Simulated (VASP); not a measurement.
Runs of VASP 6.6.1 on AlVN (an interface model). The cell holds a interface, 12 atoms: a = 2.912 Å, b = 2.912 Å, c = 26.033 Å, α = 90.00°, β = 90.00°, γ = 90.00°. The cell was built by a generator and needn't be a form met in nature.

| level | k mesh | dipole correction | mesh quality | gap on the mesh (eV) | largest force (eV/Å) |
| --- | --- | --- | --- | --- | --- |
| PBE+D3(BJ) | 11 × 11 × 1 | yes | not flagged | none | 2.15 |
| PBE | 17 × 17 × 1 | yes | not flagged | none | (a) |
| PBE | 4 × 4 × 1 | yes | coarse | none | 1.97 |
| PBE | 11 × 11 × 1 | no | not flagged | none | 1.97 |
| PBE | 11 × 11 × 1 | yes | not flagged | none | 1.98 |

Alike in all rows: task work function; potentials or basis VASP PAW PBE potentials, release 64 (V_sv, N, Al); no spin polarisation; cell as given; cutoff (eV) 520; smearing methfessel-paxton 0.1 eV.

Estimate the missing entries.

(a) 1.99.

Caveats: some runs use coarse meshes; the run has no spin polarisation.

A k mesh can miss the band edges.

A gap of «none» marks a metal or a gap under the smearing width.

Not every run made on this cell is shown here.

Timing: 5 timed runs behind this took 77 s to 5.3 min of wall time each (median 2.9 min), on 4 MPI ranks of AMD EPYC 9R45 (Zen 5). Launch command: `mpirun -np 4 vasp_std > vasp.out`. The hosts were shared with other jobs.
